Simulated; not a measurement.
B3SbP2, ordered on the zincblende lattice (P3m1) with 6 atoms a cell, relaxed with r2SCAN. Space group P3m1 (No. 156), trigonal; conventional cell a = 3.383 Å, c = 8.318 Å, 13.74 Å³ an atom. P has 4 B at 1.92–2.05 Å; P has 4 B at 1.97–2.05 Å; Sb has 4 B at 2.15–2.29 Å; B has 4 P at 1.97–2.05 Å; B has 3 P at 2.05 Å and 1 Sb at 2.29 Å; B has 1 P at 1.92 Å and 3 Sb at 2.15 Å.

```cif
data_structure
_symmetry_space_group_name_H-M 'P3m1'
_symmetry_Int_Tables_number 156
_cell_length_a 3.3829
_cell_length_b 3.3829
_cell_length_c 8.3175
_cell_angle_alpha 90.000
_cell_angle_beta 90.000
_cell_angle_gamma 120.000
_cell_volume 82.43
loop_
_atom_site_label
_atom_site_type_symbol
_atom_site_symmetry_multiplicity
_atom_site_Wyckoff_symbol
_atom_site_fract_x
_atom_site_fract_y
_atom_site_fract_z
_atom_site_occupancy
P1 P 1 a 0.00000 0.00000 0.00752 1
P2 P 1 b 0.33333 0.66667 0.32004 1
Sb1 Sb 1 c 0.66667 0.33333 0.66888 1
B1 B 1 b 0.33333 0.66667 0.08368 1
B2 B 1 c 0.66667 0.33333 0.39357 1
B3 B 1 a 0.00000 0.00000 0.77631 1
```

3 runs of a plane-wave code on this cell differ in the functional (and in the settings that go with it). Levels are in eV from each run's valence top; v1 is the last filled band, c1 the first empty one.

Run A, mean stress -1.6 GPa (compression positive):
```
point     v5     v3     v1    c1    c2    c3
    Γ  -2.33  -1.09   0.00  3.00  3.63  3.78
    M  -5.42  -4.27  -2.68  1.61  1.93  3.30
    K  -7.37  -4.53  -3.43  2.79  2.87  3.17
    A  -3.19  -2.15  -0.28  3.00  3.61  4.38
```

Run B, mean stress -1.5 GPa (compression positive):
```
point     v5     v3     v1    c1    c2    c3
    Γ  -2.29  -1.08   0.00  2.32  2.95  3.11
    M  -5.36  -4.22  -2.64  0.94  1.25  2.62
    K  -7.27  -4.47  -3.40  2.12  2.19  2.49
    A  -3.15  -2.13  -0.28  2.32  2.94  3.69
```

Run C, mean stress 0.0 GPa (compression positive):
```
point     v5     v3     v1    c1    c2    c3
    Γ  -2.20  -1.01   0.00  1.79  2.32  2.50
    M  -5.14  -4.09  -2.54  0.48  0.83  2.09
    K  -6.95  -4.28  -3.29  1.69  1.70  2.03
    A  -3.02  -2.04  -0.30  1.77  2.38  3.07
```

Problem. Match the runs to r2SCAN, HSE06, PBE0.

Solution. A is PBE0, B is HSE06, C is r2SCAN. In order of the gap: r2SCAN 0.41, HSE06 0.86, PBE0 1.53 eV. The stress vanishes for r2SCAN, which relaxed the cell.

The cell comes from a prototype generator: it can be a known phase or a hypothetical one. Spin polarisation is off.

Spin-orbit coupling is left out, which matters wherever the heavy atoms make up the band edges.

The stress of a hybrid is loosely converged in these runs.

The meshes of the hybrids are coarse, so their gaps aren't converged to the digits shown.

Wall times with 6 atoms in the input: PBE band structure, 5.7 s; r2SCAN single point, 8.8 s; PBE relaxation, 22 s; r2SCAN relaxation, 31 s; PBE0 single point, 40 s; HSE06 single point, 41 s. They ran on 4 threads of Arm Neoverse V2. Launch command: `dft run input.yaml --threads 4 --pin off --max-ram 6451MiB --backend cpu --events-out ev --progress --plain --runs-dir out`. The times give a sense of scale, and aren't a controlled comparison. The hosts were shared with other jobs. The program was a development build.
